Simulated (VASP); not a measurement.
# VN in VASP: relaxation of the atoms with r2SCAN

Aim: the relaxation of the atoms of VN with r2SCAN.

All numbers are computed with VASP 6.6.1; they aren't measurements. Logs are shortened: lines on timing, memory, paths and dates and some standing lists are left out, and cuts for length are marked.

**1. The slab as given**

The cell holds a slab with vacuum, 8 atoms: a = 2.903 Å, b = 2.903 Å, c = 20.159 Å, α = 90.00°, β = 90.00°, γ = 90.00°.

The cell was built by a generator and needn't be a form met in nature.

**2. Relaxation of the atoms, r2SCAN**

Input file INCAR:

```
  PREC = Accurate
  ENCUT = 520
  EDIFF = 1E-7
  ISMEAR = 1
  SIGMA = 0.1
  LREAL = False
  LASPH = True
  NELM = 120
  ALGO = Normal
  ISIF = 2
  LWAVE = False
  LCHARG = False
  LDIPOL = True
  IDIPOL = 3
  DIPOL = 0.5 0.5 0.500
  METAGGA = R2SCAN
  LMIXTAU = True
  IBRION = 2
  NSW = 90
  EDIFFG = -0.01
  KPAR = 2
```

Input file KPOINTS:

```
Automatic mesh
0
Gamma
  13 13 1
```

Input file POSCAR:

```
VN
1.0
    2.9033097700      0.0000000000      0.0000000000
    0.0000000000      2.9033097700      0.0000000000
    0.0000000000      0.0000000000     20.1588500000
V N
4 4
Direct
    0.0000000000      0.0000000000      0.3472420300
    0.5000000000      0.5000000000      0.4490806800
    0.0000000000      0.0000000000      0.5509193200
    0.5000000000      0.5000000000      0.6527579700
    0.5000000000      0.5000000000      0.3472420300
    0.0000000000      0.0000000000      0.4490806800
    0.5000000000      0.5000000000      0.5509193200
    0.0000000000      0.0000000000      0.6527579700
```

Potentials or basis: VASP PAW PBE potentials, release 64 (V_sv, N).

Started as:

```console
> cat potpaw_PBE.64/V_sv/POTCAR potpaw_PBE.64/N/POTCAR > POTCAR
> mpirun -np 2 vasp_std > vasp.out
```

OUTCAR:

```text
PREC = Accurate
   ENCUT = 520
   EDIFF = 1E-7
   ISMEAR = 1
   LREAL = False
   LASPH = True
   NELM = 120
   ISIF = 2
   METAGGA = R2SCAN
   IBRION = 2
   NSW = 90
   EDIFFG = -0.01

 ion  position               nearest neighbor table
   1  0.000  0.000  0.347-   5 2.05   5 2.05   5 2.05   5 2.05   6 2.05   2 2.90   2 2.90   2 2.90
                             2 2.90
   2  0.500  0.500  0.449-   7 2.05   6 2.05   6 2.05   6 2.05   6 2.05   5 2.05   3 2.90   3 2.90
                             3 2.90   3 2.90   1 2.90   1 2.90   1 2.90   1 2.90
   3  0.000  0.000  0.551-   6 2.05   7 2.05   7 2.05   7 2.05   7 2.05   8 2.05   2 2.90   2 2.90
                             2 2.90   2 2.90   4 2.90   4 2.90   4 2.90   4 2.90
   4  0.500  0.500  0.653-   8 2.05   8 2.05   8 2.05   8 2.05   7 2.05   3 2.90   3 2.90   3 2.90
                             3 2.90
   5  0.500  0.500  0.347-   1 2.05   1 2.05   1 2.05   1 2.05   2 2.05
   6  0.000  0.000  0.449-   3 2.05   2 2.05   2 2.05   2 2.05   2 2.05   1 2.05
   7  0.500  0.500  0.551-   2 2.05   3 2.05   3 2.05   3 2.05   3 2.05   4 2.05
   8  0.000  0.000  0.653-   4 2.05   4 2.05   4 2.05   4 2.05   3 2.05

  LATTYP: Found a simple tetragonal cell.
 ALAT       =     2.9033097700
 C/A-ratio  =     6.9434030803

  Lattice vectors:

 A1 = (   2.9033097700,   0.0000000000,   0.0000000000)
 A2 = (   0.0000000000,   2.9033097700,   0.0000000000)
 A3 = (   0.0000000000,   0.0000000000,  20.1588500000)

Analysis of symmetry for initial positions (statically):
=====================================================================
 Subroutine PRICEL returns:
 Original cell was already a primitive cell.

 Routine SETGRP: Setting up the symmetry group for a
 simple tetragonal supercell.

 Subroutine GETGRP returns: Found 16 space group operations
 (whereof  8 operations were pure point group operations)
 out of a pool of 16 trial point group operations.

The static configuration has the point symmetry C_4v.
 The point group associated with its full space group is D_4h.

Analysis of symmetry for dynamics (positions and initial velocities):
=====================================================================
 Subroutine PRICEL returns:
 Original cell was already a primitive cell.

 Routine SETGRP: Setting up the symmetry group for a
 simple tetragonal supercell.

 Subroutine GETGRP returns: Found 16 space group operations
 (whereof  8 operations were pure point group operations)
 out of a pool of 16 trial point group operations.

The dynamic configuration has the point symmetry C_4v.
 The point group associated with its full space group is D_4h.

 Subroutine INISYM returns: Found 16 space group operations
[... 160 lines left out ...]
  energy without entropy =     -100.77394540  energy(sigma->0) =     -100.77862884

------------------------ aborting loop because EDIFF is reached ----------------------------------------

  FORCE on cell =-STRESS in cart. coord.  units (eV):
  Direction    XX          YY          ZZ          XY          YZ          ZX
  --------------------------------------------------------------------------------------
  -------------------------------------------------------------------------------------
  Total       -6.5451323     -6.5451323     -3.8734019      0.0000000      0.0000000      0.0000000
  in kB      -61.7129784    -61.7129784    -36.5216707      0.0000000      0.0000000      0.0000000
  external PRESSURE =     -53.3158759 kB  Pullay stress =       0.0000000 kB
[... 107 lines left out ...]
  FREE ENERGIE OF THE ION-ELECTRON SYSTEM (eV)
  ---------------------------------------------------
  free  energy   TOTEN  =      -101.3328105270 eV

  energy  without entropy=     -101.3299641215  energy(sigma->0) =     -101.33186173

 vacuum level on the upper side and lower side of the slab       (xc-potential included)         0.014         0.014

[... ionic steps 4 to 12 ...]

--------------------------------------- Ionic step       13  -------------------------------------------

 number of electron      71.9999992 magnetization

------------------------ aborting loop because EDIFF is reached ----------------------------------------
[... 31 lines left out ...]
  FREE ENERGIE OF THE ION-ELECTRON SYSTEM (eV)
  ---------------------------------------------------
  free  energy   TOTEN  =      -101.4546708252 eV

  energy  without entropy=     -101.4587910711  energy(sigma->0) =     -101.45604424

 dipolmoment           0.000000      0.000000      0.000000 electrons x Angstroem

--------------------------------------- Ionic step       14  -------------------------------------------

 number of electron      71.9999992 magnetization

------------------------ aborting loop because EDIFF is reached ----------------------------------------
[... 37 lines left out ...]
--------------------------------------- Ionic step       15  -------------------------------------------

 number of electron      71.9999992 magnetization

 dipolmoment           0.000000      0.000000     -0.000000 electrons x Angstroem

 Free energy of the ion-electron system (eV)
  ---------------------------------------------------
  ext. energy  EPLUGINS =         0.00000000
  ---------------------------------------------------
  free energy    TOTEN  =      -101.45472538 eV

  energy without entropy =     -101.45868569  energy(sigma->0) =     -101.45604549

 E-fermi :   2.6892     XC(G=0):  -6.7613

 val. band max:        2.6542713502   @ k =   0.0000   0.0000   0.0000
 cond. band min:       2.7149902505   @ k =   0.1538   0.0769   0.0000
 fundamental gap:      0.0607189003
 Fermi energy:         2.6892491690

 k-point     1 :       0.0000    0.0000    0.0000
  band No.  band energies     occupation
      1     -65.2637      2.00000
      2     -65.2518      2.00000
      3     -65.1608      2.00000
      4     -65.1484      2.00000
      5     -38.0952      2.00000
      6     -38.0417      2.00000
[... 1093 lines left out ...]
     42       4.0842     -0.00000
     43       4.1869     -0.00000

 [... further k-points ...]

------------------------ aborting loop because EDIFF is reached ----------------------------------------

 vacuum level on the upper side and lower side of the slab       (xc-potential included)        -0.017        -0.017

  FORCE on cell =-STRESS in cart. coord.  units (eV):
  Direction    XX          YY          ZZ          XY          YZ          ZX
  --------------------------------------------------------------------------------------
  -------------------------------------------------------------------------------------
  Total       -8.8164516     -8.8164516     -0.1109776      0.0000000      0.0000000      0.0000000
  in kB      -83.1288758    -83.1288758     -1.0463894      0.0000000      0.0000000      0.0000000
  external PRESSURE =     -55.7680470 kB  Pullay stress =       0.0000000 kB
[... 23 lines left out ...]
  FREE ENERGIE OF THE ION-ELECTRON SYSTEM (eV)
  ---------------------------------------------------
  free  energy   TOTEN  =      -101.4547253833 eV

  energy  without entropy=     -101.4586856937  energy(sigma->0) =     -101.45604549

 reached required accuracy - stopping structural energy minimisation

 vacuum level on the upper side and lower side of the slab         6.350         6.350
```

It took 57 min on 2 MPI ranks of Intel Xeon 6975P-C (Granite Rapids), shared host; peak memory 0.41 GiB.

What came out:

```
Free energy                  : -101.4547 eV
Energy gained by relaxing    : 84.2 meV/atom
Ionic steps                  : 15
Largest force after relaxing : 0.004 eV/Å
```

Forces in eV/Å, atoms in the order of the input:
```
V    0.000  0.000 -0.001
V    0.000  0.000 -0.004
V    0.000  0.000  0.004
V    0.000  0.000  0.001
N    0.000  0.000  0.004
N    0.000  0.000  0.004
N    0.000  0.000 -0.004
N    0.000  0.000 -0.004
```

The path:
```tsv
step	energy change (eV)	largest force (eV/Å)	pressure (GPa)
1	0.0000	2.5614	-5.33
2	-0.5515	0.9483	-3.86
3	-0.5518	0.8896	-3.92
4	-0.6341	0.4597	-4.29
5	-0.6580	0.2651	-4.57
6	-0.6582	0.2804	-4.59
7	-0.6646	0.1469	-4.87
8	-0.6646	0.1434	-4.87
9	-0.6689	0.1235	-4.92
10	-0.6700	0.1414	-4.95
11	-0.6729	0.0677	-5.31
12	-0.6737	0.0275	-5.55
13	-0.6737	0.0315	-5.58
14	-0.6737	0.0333	-5.57
15	-0.6738	0.0044	-5.58
```

Final structure:
```
CELL_PARAMETERS angstrom
2.90331 0.00000 0.00000
0.00000 2.90331 0.00000
0.00000 0.00000 20.15885
ATOMIC_POSITIONS crystal
V 0.00000 0.00000 0.35313
V 0.50000 0.50000 0.44306
V 0.00000 0.00000 0.55694
V 0.50000 0.50000 0.64687
N 0.50000 0.50000 0.34005
N 0.00000 0.00000 0.44959
N 0.50000 0.50000 0.55041
N 0.00000 0.00000 0.65995
```

Levels at points of the mesh, in eV from the Fermi level:
| k point | band 33 | band 34 | band 35 | band 36 | band 37 | band 38 | band 39 | band 40 |
| --- | --- | --- | --- | --- | --- | --- | --- | --- |
| (0.00, 0.00, 0.00) | -2.61 | -2.61 | -1.80 | -1.43 | -1.07 | -1.07 | -0.25 | -0.13 |

Caveat: the bands computed are all filled at some k points, so no gap is given; the PAW data sets were made with another functional, which shifts forces and pressure a little; the run has no spin polarisation.
